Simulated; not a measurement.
**Relaxing SrOs₂**

Level of theory: DFT PBE, scalar-relativistic, plane waves, PAW. Cutoff 420 eV, Γ-centred k mesh, Gaussian smearing, no spin polarisation in the final step.

SrOs₂ was placed on the MoSi2 (C11b) structure type (I4/mmm, No. 139), with Sr in place of Mo, Os in place of Si, at a guessed volume.

```xyz
3
Lattice="-1.7988 1.7988 4.4127 1.7988 -1.7988 4.4127 1.7988 1.7988 -4.4127" Properties=species:S:1:pos:R:3 pbc="T T T"
Sr    0.0000    0.0000    0.0000
Os    0.0000    0.0000    5.8688
Os    0.0000    0.0000    2.9565
```

Cell and atoms relax at zero pressure; the relaxation can't lower the symmetry of the start. After a coarse first stage the cell is made exact in the group found at 0.06 Å.

Formation energies are uncorrected and refer to the elements' standard structures at the same level.

(1) What does it relax into?

(2) What are its volume, energy, density and gap?

## Answers

(1) It keeps I4/mmm (No. 139), but not the shape of the type it started on. Conventional cell: a = 3.058 Å, c = 13.039 Å. Sr has 4 Sr at 3.06 Å and 8 Os at 3.38 Å; Os has 4 Os at 2.53 Å.

Space group I4/mmm (No. 139). a = 3.058 Å, b = 3.058 Å, c = 13.039 Å, α = 90.00°, β = 90.00°, γ = 90.00°
```tsv
atom	site	symmetry	x	y	z
Sr	2a	4/mmm	0.0000	0.0000	0.0000
Os	4e	4mm	0.5000	0.5000	0.1993
```

(2) The volume per atom is 20.32 Å³. The density is 12.75 g/cm³, the energy over the elements is 0.61 eV/atom and the gap on the 20×20×20 mesh is 0 eV (a metal).

The final run used a 20×20×20 mesh on its 3-atom cell and 0.10 eV smearing. For metals, differences of a few meV/atom aren't resolved. Spin–orbit coupling is left out. A later test with randomly moved atoms came back to it.

Time and hardware: 7 of the runs behind this needed 2.9 s to 9.5 min of wall time each (median 22 s), on one thread of Arm Neoverse V2 (where recorded). Among them: PBE single point (2 runs), 3.3 to 22 s each; PBE cell relaxation (3 runs), 48 s to 9.5 min each. Launch command of the longest: `dft run input.yaml --threads 1 --pin off --max-ram 2560MiB --backend cpu --events-out ev --progress --plain --runs-dir out`. This isn't a like-for-like benchmark. Some hosts were shared, and the program was a development build.
